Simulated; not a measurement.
All numbers below come from an electronic-structure code, DFT PBE, scalar-relativistic, plane waves, PAW. All cells share a 420 eV cutoff and Γ-centred k meshes spaced about 0.3 Å⁻¹ or finer (0.25 for metals, 2π included). No spin polarisation.

All energies are static (0 K, no zero-point motion).

Two relaxed structures of BaGe:

A.

```xyz
8
Lattice="4.5984 0.0000 0.0000 -2.2992 3.9823 0.0000 0.0000 0.0000 17.8482" Properties=species:S:1:pos:R:3 pbc="T T T"
Ba    0.0000    2.6549   11.1312
Ba    2.2992    1.3274    2.2071
Ba    2.2992    1.3274    6.7170
Ba    0.0000    2.6549   15.6411
Ge    0.0000    2.6549    4.4620
Ge    2.2992    1.3274   13.3861
Ge    0.0000    0.0000    4.4620
Ge    0.0000    0.0000   13.3861
```

B.

```xyz
8
Lattice="5.7214 0.0000 0.0000 0.0000 11.3229 0.0000 0.0000 0.0000 3.9053" Properties=species:S:1:pos:R:3 pbc="T T T"
Ba    4.8547    4.0269    1.9527
Ba    0.8667    7.2961    1.9527
Ba    1.9940    1.6346    1.9527
Ba    3.7274    9.6884    1.9527
Ge    2.0851    4.6646    0.0000
Ge    3.6363    6.6583    0.0000
Ge    4.9458    0.9968    0.0000
Ge    0.7756   10.3261    0.0000
```

Task: Which would you expect to be lower, and how large is the difference?

Result: B is lower, by 85 meV/atom. A has space group P6_3/mmc (No. 194), 40.9 Å³/atom and no gap on its mesh; B has space group Pbam (No. 55), 31.6 Å³/atom and no gap. Counting Ge atoms around Ba (those within 1.25 times the shortest such distance or 1.15 times the sum of covalent radii, 1.27 where that leaves under three), A has Ba 6 and B has Ba 8. B holds Ge–Ge pairs (shortest 2.53 Å); in A the shortest Ge–Ge distance is 2.65 Å, near bonding range too. The denser one is the lower, and pressure would at first widen the difference. In A, Ba is surrounded by 6 Ge at 3.48 Å; Ge on its first site has 3 Ge at 2.65 Å and 6 Ba at 3.48 Å; Ge on its second site is surrounded by 3 Ge at 2.65 Å and 6 Ba at 3.48 Å. In B, Ba is surrounded by 8 Ge at 3.45–3.61 Å and 5 Ba at 3.70–3.91 Å; Ge has 1 Ge at 2.53 Å and 8 Ba at 3.45–3.61 Å. Both come from trial cells of a structure search, whose lowest cell (CrB type, Cmcm, 33.6 Å³/atom) lies 121 meV/atom below the lower of the two. The part of the Crystallography Open Database at hand lists BaGe in space group No. 63, which no cell shown has.

Cells relaxed within their symmetry can be saddle points. Some structure types and database cells were kept out of the candidates from the start, so a known form may be missing.

Cost: 3 of the runs behind this (PBE cell relaxation; inputs of 4 to 8 atoms) took 36 s to 3.1 min of wall time each, on one thread of AMD EPYC 9R45 (Zen 5). Launch command: `dft run input.yaml --threads 1 --pin off --max-ram 2560MiB --backend cpu --events-out ev --progress --plain --runs-dir out`. The hosts were shared with other jobs. The program was a development build.
